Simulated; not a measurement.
# Structure search for LiBeS3

Method: DFT PBE, scalar-relativistic, plane waves, PAW. Settings: cutoff 420 eV, Γ-centred meshes spaced at most about 0.3 Å⁻¹, and about 0.25 Å⁻¹ or finer for metals (2π included), Gaussian smearing. No spin polarisation.

Energies over the elements count from the elements' standard structures at the same level, with no fitted energy shifts.

All energies are static (0 K, no zero-point motion). The comparison covers the computed candidates alone. Weakly bound directions are ill-defined at this level, which has no dispersion term (P4mm at 19.4 Å³/atom), and this can change margins and order among such cells. In P4mm at 19.4 Å³/atom, P-4m2, P4mm at 17.9 Å³/atom an odd number of electrons in the primitive cell allows no gap without spin; a larger cell or a magnetic state could open one. The reference form of S is held partly by dispersion forces, which this level lacks.

Invented guesses were relaxed alike, and ends that match in structure were merged. ΔE counts from the first row. Coordination counts S atoms around Be and Li (those within 1.25 times the shortest such distance or 1.15 times the sum of covalent radii; a plus sign parts nearer from farther groups). The ends were matched against large subsets of the Crystallography Open Database and the Materials Project, so a missing match doesn't prove that a structure is unreported.

| # | reached from | type and space group | atoms | Å³/atom | coordination | ΔE (meV/atom) | gap on mesh (eV) | in databases |
| --- | --- | --- | --- | --- | --- | --- | --- | --- |
| 1 | LaSiPt3 type (P4mm) | P4mm (No. 99) | 5 | 19.4 | Li 4, Be 1+4 | 0 | 0.00 | no match |
| 2 | SmCrO3 type (Pm-3m) distorted into a subgroup | P-4m2 (No. 115) | 5 | 16.9 | Li 4+4, Be 2+4 | 297 | 0.00 | no match |
| 3 | perovskite family, tilts a0a0a0, polar shift along [001] | P4mm (No. 99) | 5 | 17.9 | Li 4, Be 2+4 | 356 | 0.00 | no match |

The lowest: Space group P4mm (No. 99), tetragonal, a = 3.599 Å, c = 7.477 Å. Around Li lie 4 S at 2.56 Å; around Be lie 1 S at 1.95 Å and 4 S at 2.27 Å; around S on a site of symmetry 2mm lie 2 Be at 2.27 Å and 4 S at 2.54 Å; around S on a site of symmetry 4mm lie 1 Be at 1.95 Å and 4 Li at 2.56 Å. Its energy over the elements is −0.42 eV/atom. A negative formation energy is needed for stability but isn't enough: competing phases decide. An observed structure of this formula, if there is one, may be missing.

```yaml
crystal:
  lattice:
    - [3.59873, 0.00000, 0.00000]
    - [0.00000, 3.59873, 0.00000]
    - [0.00000, 0.00000, 7.47741]
  atoms:
    - { symbol: Li, position: [0.50000, 0.50000, 0.66661] }
    - { symbol: Be, position: [0.00000, 0.00000, 0.95800] }
    - { symbol: S, position: [0.50000, 0.00000, 0.14309] }
    - { symbol: S, position: [0.00000, 0.50000, 0.14309] }
    - { symbol: S, position: [0.00000, 0.00000, 0.69742] }
```

The second: Space group P-4m2 (No. 115), tetragonal, a = 4.425 Å, c = 4.323 Å. Li has 4 S at 2.57 Å and 4 S at 3.13 Å; Be is surrounded by 2 S at 2.16 Å and 4 S at 2.37 Å; S on a site of symmetry -4m2 has 2 Be at 2.16 Å and 4 S at 2.57 Å; S on a site of symmetry 2mm has 2 Be at 2.37 Å, 2 Li at 2.57 Å and 2 S at 2.57 Å. Counting S atoms around Be and Li, the first has Li 4, Be 1+4 and the second has Li 4+4, Be 2+4. Cells relaxed within their symmetry can be saddle points.

```
Li Be S
1.0
     4.42494    0.00000    0.00000
     0.00000    4.42494    0.00000
     0.00000    0.00000    4.32327
Li Be S
1 1 3
Direct
  0.00000 0.00000 0.00000
  0.50000 0.50000 0.50000
  0.50000 0.50000 0.00000
  0.00000 0.50000 0.69896
  0.50000 0.00000 0.30104
```

Some types were kept out of the candidates beforehand, so the set may lack a known form.
